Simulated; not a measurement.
**Energy ranking of BP4 structures**

Level of theory: DFT PBE, scalar-relativistic, plane waves, PAW. Settings: cutoff 420 eV, Γ-centred meshes spaced at most about 0.3 Å⁻¹, and about 0.25 Å⁻¹ or finer for metals (2π included), Gaussian smearing. No spin polarisation.

Energies over the elements count from the elements' standard structures at the same level, with no fitted energy shifts. The references include black phosphorus.

Temperature and zero-point effects are left out. The comparison covers the computed candidates alone. Weakly bound directions are ill-defined at this level, which has no dispersion term (P-6m2, P-3m1, P4/mmm, P6/mmm at 16.0 Å³/atom), and this can change margins and order among such cells. In P-6m2, P-3m1, P4/mmm, I4/mmm, I-43m and others an odd number of electrons in the primitive cell allows no gap without spin; a larger cell or a magnetic state could open one. The reference form of P is held partly by dispersion forces, which this level lacks.

Invented guesses were relaxed alike, and ends that match in structure were merged. ΔE counts from the first row. Coordination counts P atoms around B (those within 1.25 times the shortest such distance or 1.15 times the sum of covalent radii, 1.27 where that leaves under three; the shortest distance is added where it exceeds 1.18 times the sum of covalent radii). The ends were matched against large subsets of the Crystallography Open Database and the Materials Project, so a missing match doesn't prove that a structure is unreported.

```
#         reached from  type and space group  atoms  Å³/atom     coordination  ΔE (meV/atom)  gap on mesh (eV)  in databases
1          random cell       P-6m2 (No. 187)      5     19.2              B 3              0              0.00      no match
2    Co4H type (P-3m1)       P-3m1 (No. 164)      5     13.7              B 6             21              0.00      no match
3          random cell      P4/mmm (No. 123)      5     17.9              B 4            183              0.00      no match
4  RbIn4 type (I4/mmm)      I4/mmm (No. 139)      5     15.6              B 2            206              0.00      no match
5    SiF4 type (I-43m)       I-43m (No. 217)      5     14.6              B 4            242              0.00      no match
6          random cell      P6/mmm (No. 191)      5     14.6  B 12 from 2.6 Å            450              0.00      no match
7          random cell      P6/mmm (No. 191)      5     16.0              B 2            669              0.00      no match
```

The lowest: Space group P-6m2 (No. 187), hexagonal, a = 3.172 Å, c = 11.032 Å. B has 3 P at 1.83 Å; P on a site of symmetry 3m is surrounded by 3 P at 2.40 Å; around P on a site of symmetry -6m2 lie 3 B at 1.83 Å; around P on a second site of symmetry -6m2 lie 6 P at 2.40 Å. Its energy over the elements is +0.41 eV/atom. It can't be a ground state, since the elements alone are lower. An observed structure of this formula, if there is one, may be missing.

Space group P-6m2 (No. 187). a = 3.172 Å, b = 3.172 Å, c = 11.032 Å, α = 90.00°, β = 90.00°, γ = 120.00°
| atom | site | symmetry | x | y | z |
| --- | --- | --- | --- | --- | --- |
| B | 1f | -6m2 | 0.6667 | 0.3333 | 0.5000 |
| P | 2h | 3m. | 0.3333 | 0.6667 | 0.1413 |
| P | 1b | -6m2 | 0.0000 | 0.0000 | 0.5000 |
| P | 1e | -6m2 | 0.6667 | 0.3333 | 0.0000 |

The second: Space group P-3m1 (No. 164), trigonal, a = 3.190 Å, c = 7.783 Å. Around B lie 6 P at 2.15 Å; around P on its first site lie 3 B at 2.15 Å; around P on its second site lie 3 P at 2.29 Å. Counting P atoms around B, the first has B 3 and the second has B 6. The first and the second both hold P–P nets. Cells relaxed within their symmetry can be saddle points.

```
B P
1.0
     3.18971    0.00000    0.00000
    -1.59485    2.76237    0.00000
     0.00000    0.00000    7.78289
B P
1 4
Cartesian
  0.0000 0.0000 0.0000
  0.0000 1.8416 6.6649
  0.0000 1.8416 3.2098
  1.5949 0.9208 1.1180
  1.5949 0.9208 4.5731
```

Some candidate types were left out of the draw beforehand, so a known form may be missing.
